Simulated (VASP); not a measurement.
The system is Cd2SO.

```
CELL_PARAMETERS angstrom
3.91897 0.07740 0.00000
0.07740 3.91897 0.00000
0.00000 0.00000 5.28804
ATOMIC_POSITIONS crystal
O 0.00000 0.00000 0.00000
Cd 0.00000 0.50000 0.79685
Cd 0.50000 0.00000 0.20315
S 0.50000 0.50000 0.50000
```

The cell was built by a generator and needn't be a form met in nature.

The cell isn't the ideal one: shear_xy strain +4.0%.

Base run:

| Property | Result |
| --- | --- |
| Program | VASP 6.6.1 |
| Functional | r2SCAN |
| Potentials or basis | VASP PAW PBE potentials, release 64 (O, Cd, S) |
| Cutoff | 520 eV |
| k mesh | 6 × 6 × 6 |
| Occupations | fermi-dirac, width 0.02 eV |
| Spin | no spin polarisation |

Its results: band gap on the k mesh 0.30 eV, direct; pressure 0.7 GPa; largest force 0.047 eV/Å.

Q: The run is repeated on the same cell with these changes: functional from r2SCAN to PBE; further incar settings from ALGO = Normal; EDIFF = 1e-07; NBANDS = 26 to ALGO = Fast; EDIFF = 1e-07; NBANDS = 26. What comes out?

A: Band gap on the k mesh 0.06 eV, direct; pressure 3.0 GPa; largest force 0.148 eV/Å.

Caveats: the PAW data sets were made with another functional, which shifts forces and pressure a little (some runs).

A k mesh can miss the band edges.

Not every run made on this cell is shown here.

Wall-clock times with 4 atoms in the input: PBE single point, 56 s; r2SCAN single point, 3.5 min. They ran on one MPI rank of AMD EPYC 9R45 (Zen 5). Launch command: `mpirun -np 1 vasp_std > vasp.out`. This isn't a like-for-like benchmark. The hosts were shared with other jobs, which can slow a run.
